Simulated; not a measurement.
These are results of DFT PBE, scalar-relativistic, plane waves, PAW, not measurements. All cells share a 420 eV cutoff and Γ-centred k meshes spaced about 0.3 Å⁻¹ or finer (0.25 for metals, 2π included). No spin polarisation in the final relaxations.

These are static total energies at zero pressure. All come from trial cells, and lower structures may exist.

Question: Order these relaxed structures of Nb5N by energy, lowest first, with the energy over the lowest of them.
A. Space group P4/nmm (No. 129), tetragonal, a = 3.225 Å, c = 18.106 Å. Nb on its first site has 1 N at 2.17 Å, 4 Nb at 2.81 Å, 4 Nb at 3.00 Å and 5 Nb at 3.23–3.33 Å; Nb on its second site has 5 N at 2.20–2.29 Å, 4 Nb at 3.00 Å, 8 Nb at 3.23–3.33 Å and 1 Nb at 3.59 Å; Nb on its third site has 8 Nb at 2.81–2.83 Å, 4 Nb at 3.23 Å, 1 Nb at 3.41 Å and 1 Nb at 3.59 Å; around N lie 6 Nb at 2.17–2.29 Å; 2 more sites not described.
B. Space group I4/m (No. 87), tetragonal, a = 6.540 Å, c = 4.555 Å. Nb on a site of symmetry 4/m has 2 N at 2.28 Å, 4 Nb at 2.84 Å and 8 Nb at 3.11 Å; Nb on a site of symmetry m is surrounded by 1 N at 2.12 Å and 12 Nb at 2.84–3.11 Å; N has 4 Nb at 2.12 Å and 2 Nb at 2.28 Å.
C. Space group I4/mmm (No. 139), tetragonal, a = 3.242 Å, c = 18.248 Å. Around Nb on a site of symmetry 4mm lie 1 N at 2.07 Å, 4 Nb at 2.83 Å and 9 Nb at 3.09–3.33 Å; around Nb on a site of symmetry 4/mmm lie 4 N at 2.29 Å, 12 Nb at 3.09–3.24 Å and 2 Nb at 3.73 Å; Nb on a second site of symmetry 4mm has 8 Nb at 2.83 Å, 5 Nb at 3.24–3.33 Å and 1 Nb at 3.73 Å; around N lie 2 Nb at 2.07 Å and 4 Nb at 2.29 Å.
D. Space group P-3m1 (No. 164), trigonal, a = 3.136 Å, c = 11.439 Å. Nb on a site of symmetry 3m has 3 N at 2.18 Å and 12 Nb at 2.99–3.14 Å; around Nb on a second site of symmetry 3m lie 3 Nb at 2.80 Å and 9 Nb at 2.99–3.14 Å; Nb on a site of symmetry -3m is surrounded by 6 Nb at 2.80 Å and 6 Nb at 3.14 Å; N has 6 Nb at 2.18 Å.

Answer: C (0 meV/atom), A (46 meV/atom), B (87 meV/atom), D (131 meV/atom). Forms: C I4/mmm; A P4/nmm; B I4/m; D P-3m1. Counting Nb atoms around N (those within 1.25 times the shortest such distance or 1.15 times the sum of covalent radii, 1.27 where that leaves under three; a plus sign parts nearer from farther groups): C has N 2+4; A has N 6; B has N 6; D has N 6.

With atoms moved at random, I4/mmm came back. Without a clear test, and held by symmetry: P4/nmm, I4/m and P-3m1.

Some structure types and database cells were kept out of the candidates from the start, so a known form may be missing.

Timing: 8 of the runs behind this (PBE cell relaxation; inputs of 6 to 12 atoms) took 18 s to 4.6 min of wall time each (median 81 s), on one thread of Arm Neoverse V1. Launch command: `dft run input.yaml --threads 1 --pin off --max-ram 2560MiB --backend cpu --events-out ev --progress --plain --runs-dir out`. The hosts were shared, and the program was a development build.
